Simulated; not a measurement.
input.yaml

```yaml
crystal:
  lattice:
    - [2.7502055349, 0.0, 0.0]
    - [0.0, 2.7502055349, 0.0]
    - [0.0, 0.0, 2.7502055349]
  atoms:
    - { symbol: Ga, position: [0.0, 0.0, 0.0] }
hamiltonian:
  xc: revpbe
  pseudopotentials:
    kind: paw
    paw:
      Ga: "pseudopotentials/Ga.paw"
basis:
  ecutwfc: 420
  fft_grid_basis: typed
kpoints:
  mp_grid: { grid: [13, 13, 13], shift: [0, 0, 0] }
magnetization:
  spin_polarized: false
scf:
  occupations: { method: fermi_dirac, width: 0.1 }
  lower_state_search: "off"
output:
  stress: true
```

Terminal output

```
Engine: dft, aarch64-unknown-linux-gnu
Pseudopotentials: kind: paw
Pseudopotential: Ga, paw, valence charge 13, recommended cutoff 420 eV (normal) 
Functional definition: revPBE
  parameter kappa = 1.245
  parameter beta = 0.06672455060314922
  exchange = pbe_x(kappa = kappa, mu = beta*pi^2/3)
  correlation = pbe_c(beta = beta)
Crystal: 1 atoms, lattice volume = 20.802 Å³
Basis set: ecut = 420 eV, 437 PW (Γ)
Bands: 11, of which v1, the nominal top of the filled ones, is band 7 counted from 1 (6 counted from 0)
Symmetry: 48 space group operations
Space group: Pm-3m (ITA 221), of the structure as read, at distance tolerance 2.8e-5 Å
k-points: 84 of 2197
Non-local potential: Ga, projectors of the file, l = 0: 2, l = 1: 2, l = 2: 3, l = 3: 1
PAW form: soft (Blöchl's): semilocal exchange-correlation on the pseudo side does not see the compensation charge
PAW frozen core: Ga, regenerated for the run's functional, and the local potential with it (the file was generated under x = pbe(κ = 0.804, μ = 0.2195149727645171), c = pbe(β = 0.06672455060314922))
PAW one-centre angular grid: Ga, 590 points (default); XC on 64 Gauss nodes
Initial density: superposition of atomic densities (neutral atoms: chi_scale 0, normalization atom), corrected by the library's trained network
Initial wavefunctions: pseudopotential atomic-orbital guess
Functional: x = revpbe(κ = 1.245, μ = 0.2195149727645171), c = pbe(β = 0.06672455060314922)
SCF iter   1: F=—  HF=-3786.918091 eV  |F-HF|=—  |Δ(HF+E_count)|=         —  Δρ=2.90e-3  dr2=6.38e-4  ethr=1.77e-3  ⟨swp⟩=5.1  Hψ=5439  notcnv=0
SCF iter   2: F=—  HF=-3786.917656 eV  |F-HF|=—  |Δ(HF+E_count)|=   4.36e-4  Δρ=6.67e-4  dr2=6.97e-5  ethr=4.91e-6  ⟨swp⟩=2.0  Hψ=2030  notcnv=0
SCF iter   3: F=—  HF=-3786.917630 eV  |F-HF|=—  |Δ(HF+E_count)|=   2.54e-5  Δρ=4.99e-4  dr2=2.39e-5  ethr=5.37e-7  ⟨swp⟩=2.0  Hψ=1337  notcnv=0  defer=2
SCF iter   4: F=—  HF=-3786.917632 eV  |F-HF|=—  |Δ(HF+E_count)|=   2.21e-6  Δρ=1.21e-4  dr2=1.36e-6  ethr=1.84e-7  ⟨swp⟩=1.2  Hψ=934  notcnv=0  defer=2
iter 5 did not close the SCF: its close was put off for the readings that it lacked (scf_convergence_deferred on its scf_iter line)
SCF iter   5: F=-3786.917633 eV  HF=-3786.917633 eV  |F-HF|=4.79e-9  |Δ(HF+E_count)|=   2.28e-7  Δρ=7.28e-6  dr2=9.48e-9  ethr=1.04e-8  ⟨swp⟩=2.8  Hψ=1434  notcnv=0  defer=1
SCF iter   6: F=-3786.917633 eV  HF=-3786.917633 eV  |F-HF|=4.44e-10  |Δ(HF+E_count)|=   6.78e-9  Δρ=9.67e-7  dr2=1.90e-10  ethr=7.29e-11  ⟨swp⟩=2.0  Hψ=2737  notcnv=0
SCF 1 converged in 6 iterations: F = -3786.917633 eV  dr2 = 1.90e-10
SCF converged after 6 iterations
Free energy (F): -3786.917633 eV
Harris-Foulkes:  -3786.917633 eV  (|F-HF|=4.44e-10)
Internal energy: -3786.897818 eV  (E = F + TS)
E sigma→0 (E₀):  -3786.907725 eV
Entropy (-TS):   -0.019815 eV (-19.815 meV/atom)
Fermi energy:    8.346139 eV
--- Per-component energies (eV) ---
  E_band       = -51.660292
  E_kinetic    = 114.119397
  E_local      = -1892.778846  (includes V_loc(G=0)·N_el)
  E_nonlocal   = 421.950112
  E_hartree    = 883.714567
  E_xc         = -69.033965
  E_vxc        = -57.506471  (∫ρ·V_xc dr)
  E_paw        = -1989.477586  (= ΣΔE_a)
  E_vpaw       = -404.874294  (= ΣTr[D̂ρ^β])
  E_aug_tail   = -0.000103  (compensation charges beyond the density's cutoff)
  E_ewald      = -1255.302025
  E_core_change = -0.089369  (= ΣΔE_core)
  E_smearing   = -0.019815  (= −TS)
  E_closure    = 0.000000  (closes the sum)
  Σ components = -3786.917633   (vs F -3786.917633, Δ=0.00e0)
--- Stress (GPa, compression-positive) ---
       -0.192246       0.000000       0.000000
       -0.000000      -0.192246       0.000000
        0.000000       0.000000      -0.192246
  P = ⅓ Tr σ = -0.1922 GPa (-1.922 kbar)
```

Timing: the revPBE equation of state behind this took 0.59 s of wall time on 2 threads of Arm Neoverse V2. The host was shared, and the program was a development build.
